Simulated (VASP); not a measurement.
# Ag: saddle point by the improved dimer method

Ag, defect, 15 atoms in the cell. PBE, improved dimer method; PAW potentials Ag (PBE set).

Path: a Ag atom hops into a neighbouring Ag vacancy; Atoms free in the vibrations (from 0): 3, 7, 10, 11, 14.

## Input

INCAR.step1:
```
SYSTEM = Ag
  PREC = Accurate
  ENCUT = 250
  EDIFF = 1E-7
  ISMEAR = 1
  SIGMA = 0.1
  LREAL = .False.
  LASPH = .True.
  NELM = 100
  ALGO = Normal
  LWAVE = .False.
  LCHARG = .False.
  ISYM = 0
  KPAR = 8
  IBRION = 2
  NSW = 100
  ISIF = 2
  EDIFFG = -0.005
  POTIM = 0.5
```

INCAR.step2, as INCAR.step1 but for:
```
- EDIFF = 1E-7
- EDIFFG = -0.005
+ EDIFF = 1E-6
+ EDIFFG = -0.02
```

INCAR.step3, as INCAR.step2 but for:
```
- IBRION = 2
- NSW = 100
- ISIF = 2
- POTIM = 0.5
+ IBRION = 44
+ NSW = 600
```

INCAR.step4, as INCAR.step3 but for:
```
- EDIFF = 1E-6
- IBRION = 44
- NSW = 600
- EDIFFG = -0.02
+ EDIFF = 1E-7
+ IBRION = 5
+ NFREE = 2
+ POTIM = 0.015
+ NSW = 1
```

KPOINTS:
```
k-points
0
Gamma
  3 3 3
```

POSCAR.step1:
```
Ag
1.0
   -4.0855000000      4.0855000000      4.0855000000
    4.0855000000     -4.0855000000      4.0855000000
    4.0855000000      4.0855000000     -4.0855000000
Ag
15
Direct
    0.5000000000      0.5000000000      0.0000000000
    0.5000000000      0.0000000000      0.5000000000
    0.0000000000      0.5000000000      0.5000000000
    0.5000000000      0.2500000000      0.2500000000
    0.0000000000      0.7500000000      0.2500000000
    0.0000000000      0.2500000000      0.7500000000
    0.5000000000      0.7500000000      0.7500000000
    0.2500000000      0.5000000000      0.2500000000
    0.7500000000      0.0000000000      0.2500000000
    0.7500000000      0.5000000000      0.7500000000
    0.2500000000      0.0000000000      0.7500000000
    0.2500000000      0.2500000000      0.5000000000
    0.7500000000      0.7500000000      0.5000000000
    0.7500000000      0.2500000000      0.0000000000
    0.2500000000      0.7500000000      0.0000000000
```

POSCAR.step2:
```
Ag
1.0
   -4.0855000000      4.0855000000      4.0855000000
    4.0855000000     -4.0855000000      4.0855000000
    4.0855000000      4.0855000000     -4.0855000000
Ag
15
Direct
    0.5000000000      0.5000000000      0.0000000000
    0.5000000000      0.0000000000      0.5000000000
    0.0000000000      0.5000000000      0.5000000000
    0.0000000000      0.0000000000      0.0000000000
    0.0000000000      0.7500000000      0.2500000000
    0.0000000000      0.2500000000      0.7500000000
    0.5000000000      0.7500000000      0.7500000000
    0.2500000000      0.5000000000      0.2500000000
    0.7500000000      0.0000000000      0.2500000000
    0.7500000000      0.5000000000      0.7500000000
    0.2500000000      0.0000000000      0.7500000000
    0.2500000000      0.2500000000      0.5000000000
    0.7500000000      0.7500000000      0.5000000000
    0.7500000000      0.2500000000      0.0000000000
    0.2500000000      0.7500000000      0.0000000000
```

POSCAR.step3:
```
Ag                                      
1.0
   -4.0855000000      4.0855000000      4.0855000000
    4.0855000000     -4.0855000000      4.0855000000
    4.0855000000      4.0855000000     -4.0855000000
Ag
15
Direct
    0.5117907675      0.5135657948      1.0082160702
    0.5153872020      1.0075585081      0.5050491794
    1.0101547003      0.4993579993      0.5009080664
    0.2662712955      0.1405613924      0.1419771743
    0.0116526172      0.7556536208      0.2546219315
    1.0164661771      0.2554051880      0.7591479396
    0.5196719642      0.7624545265      0.7619060969
    0.2665205923      0.5112568429      0.2635485997
    0.7733090064      0.0140823951      0.2573601939
    0.7691066719      0.5125581023      0.7562000283
    0.2678690849      1.0079826927      0.7548293544
    0.2682871979      0.2614913978      0.5103543350
    0.7674004292      0.7481847973      0.5063421128
    0.7696408405      0.2541151458      0.0063858347
    0.2638522055      0.7566884720      1.0042689494

   -0.0000000487      0.0587195559      0.0412102149
    0.0000000152      0.0412102367      0.0587195656
   -0.0000002238      0.0412105990      0.0412105498
    0.0000004040     -0.6819910369     -0.6819910754
    0.0000000322      0.0587284974      0.0412013890
   -0.0000000382      0.0412013317      0.0587284431
   -0.0000002189      0.0412016294      0.0412016573
    0.0000085751      0.0587198146      0.0587280961
    0.0175182719      0.0412101955      0.0412013634
   -0.0175176339      0.0412102753      0.0412014710
   -0.0000092226      0.0587192652      0.0587286930
    0.0000085689      0.0587281269      0.0587197842
   -0.0175175545      0.0412015287      0.0412103409
    0.0175182381      0.0412013115      0.0412102026
   -0.0000091647      0.0587286690      0.0587193046
```

POSCAR.step4:
```
Ag
1.0
   -4.0855000000      4.0855000000      4.0855000000
    4.0855000000     -4.0855000000      4.0855000000
    4.0855000000      4.0855000000     -4.0855000000
Ag
15
Selective dynamics
Direct
    0.5182492557      0.4909114956      0.0268995953  F F F
    0.5184037433      0.0277568815      0.4903789744  F F F
    0.9878891832      0.4940410610      0.4936124987  F F F
    0.2665638065      0.1334822547      0.1326171100  T T T
    0.0147186437      0.7759046583      0.2384711623  F F F
    0.0146317893      0.2391375227      0.7752481204  F F F
    0.5451791473      0.7727029193      0.7720213720  F F F
    0.2664205840      0.5383103443      0.2827300130  T T T
    0.7664772262      0.0097161464      0.2563653180  F F F
    0.7665045105      0.5098020482      0.7564262108  F F F
    0.2664323708      0.9833553249      0.7276718104  T T T
    0.2664644631      0.2832225493      0.5374314906  T T T
    0.7664538537      0.7568974224      0.5090256238  F F F
    0.7663852431      0.2570224981      0.0092765751  F F F
    0.2666069319      0.7286537490      0.9829399915  T T T
```

POSCAR.step5:
```
Ag
1.0
   -4.0855000000      4.0855000000      4.0855000000
    4.0855000000     -4.0855000000      4.0855000000
    4.0855000000      4.0855000000     -4.0855000000
Ag
15
Selective dynamics
Direct
    0.4999999974      0.4999999984      0.9999999949  F F F
    0.5000000009      0.9999999992      0.5000000001  F F F
    0.9999999982      0.5000000049      0.4999999949  F F F
    0.4941537467      0.2470767999      0.2470767946  T T T
    0.0000000014      0.7529232354      0.2470767738  F F F
    0.9999999979      0.2470767642      0.7529232294  F F F
    0.5058462495      0.7529231997      0.7529232060  F F F
    0.2470768028      0.4941537527      0.2470767982  T T T
    0.7529232419      0.0000000044      0.2470767718  F F F
    0.7529231978      0.5058462461      0.7529232011  F F F
    0.2470767610      0.9999999976      0.7529232323  T T T
    0.2470768088      0.2470768098      0.4941537638  T T T
    0.7529231957      0.7529231908      0.5058462392  F F F
    0.7529232327      0.2470767677      0.0000000017  F F F
    0.2470767671      0.7529232292      0.9999999981  T T T
```

Commands (each step's output is kept before the next begins):
```
cat potpaw_PBE.64/Ag/POTCAR > POTCAR
cp INCAR.step1 INCAR
cp POSCAR.step1 POSCAR
mpirun -np 8 vasp_std > vasp.out
cp INCAR.step2 INCAR
cp POSCAR.step2 POSCAR
mpirun -np 8 vasp_std > vasp.out
# the block under the positions in POSCAR is the starting axis: the straight line between the two relaxed ends
cp INCAR.step3 INCAR
cp POSCAR.step3 POSCAR
mpirun -np 8 vasp_std > vasp.out
# POSCAR: the saddle point
cp INCAR.step4 INCAR
cp POSCAR.step4 POSCAR
mpirun -np 8 vasp_std > vasp.out
# POSCAR: the relaxed minimum
cp POSCAR.step5 POSCAR
mpirun -np 8 vasp_std > vasp.out
```

## Result

- Barrier (eV): 0.573
- Barrier with zero-point energies (eV): 0.573
- Imaginary frequency (cm⁻¹): 44
- Imaginary modes at the saddle: 1
- Attempt frequency (THz): 1.4
- Force evaluations of the dimer: 48
- Largest force left (eV/Å): 0.0121

Vibrations (cm⁻¹; a negative value is imaginary):

| Mode | Minimum | Saddle |
|---|---|---|
| 1 | 144 | 189 |
| 2 | 142 | 161 |
| 3 | 134 | 149 |
| 4 | 128 | 133 |
| 5 | 122 | 127 |
| 6 | 118 | 121 |
| 7 | 114 | 115 |
| 8 | 107 | 111 |
| 9 | 104 | 108 |
| 10 | 104 | 108 |
| 11 | 101 | 101 |
| 12 | 97 | 87 |
| 13 | 84 | 75 |
| 14 | 84 | 67 |
| 15 | 64 | -44 |

Harmonic rate, classical:

| Temperature (K) | Jumps per second |
|---|---|
| 300 | 3.4e+02 |
| 600 | 2.2e+07 |
| 900 | 9e+08 |

The cell is Ag (16 atoms) with one Ag atom missing.

Limits: the cell holds 15 atoms, so the vacancy or interstitial meets its own images and the barrier isn't that of a lone defect; the attempt frequency counts five atoms alone, the hopping one and four around it, while all others are held.

VASP 6.6.1 took 1030 s on 8 cores (Intel Xeon 6975P-C (Granite Rapids)), a shared host.
